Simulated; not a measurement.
**Formation energy of ThN in the PbO-type structure**

Computed with an electronic-structure code (plane waves, PAW, 420 eV cutoff): LDA, scalar-relativistic, no spin polarisation, Γ-centred 8×8×6 mesh, 0.05 eV Gaussian smearing; PAW files: the program's generated set soft_2.

This is a trial structure; measured cells of the compound in the Crystallography Open Database are in space group Fm-3m (rock salt).

It takes space group P4/nmm (No. 129, tetragonal). Conventional cell: a = 4.087 Å, b = 4.087 Å, c = 5.819 Å, α = 90.00°, β = 90.00°, γ = 90.00°. Th (site symmetry 4mm) is surrounded by 4 N at 2.32 Å. Around N (site symmetry -4m2) lie 4 Th at 2.32 Å. (Neighbours are counted to 15 % beyond the shortest distance.)

The elements were computed in their standard states (gases as isolated molecules) with the same datasets, cutoff and functional (metals past bismuth relaxed, though not below 94.5 % of their measured volumes, the rest of the way estimated from pressure and bulk modulus). Absolute energies hang on the potentials; compare differences alone.

Energy of the relaxed cell (4 atoms, smearing extrapolated to zero): -26498.040 eV. Elements, in eV/atom: Th -12872.385, N -373.576.

**Question.** What is the formation energy?

**Answer.** [-26498.040 − (2 × -12872.385 + 2 × -373.576)] / 4 = -1.53 eV/atom, or -148 kJ per mole of atoms.

The value is for 0 K, without zero-point energy and without any correction for the binding of gas molecules. The functional's error in the binding of N₂ enters directly. A negative value shows stability against the elements alone, not against other compounds or structures.

A formal count (Th⁴⁺, N³⁻) leaves 1 electron a formula unit beyond the anions' closed shells. It goes into the bands above the anion p states, which fits the metal found.

Scalar-relativistic only: spin–orbit splittings of the heavy atoms' levels are missing.

Wall times with 4 atoms in the input, where recorded: LDA single point, 19 s; LDA fixed-volume relaxation (4 runs), 24 to 29 s each. They ran on 4 threads of Arm Neoverse N1. Launch command: `dft run input.yaml --threads 4 --pin off --max-ram 4096MiB --backend cpu --events-out ev --progress --plain --runs-dir out`. Each time covers all that its run computed. The hosts were shared, so the times are rough. The program was a development build.
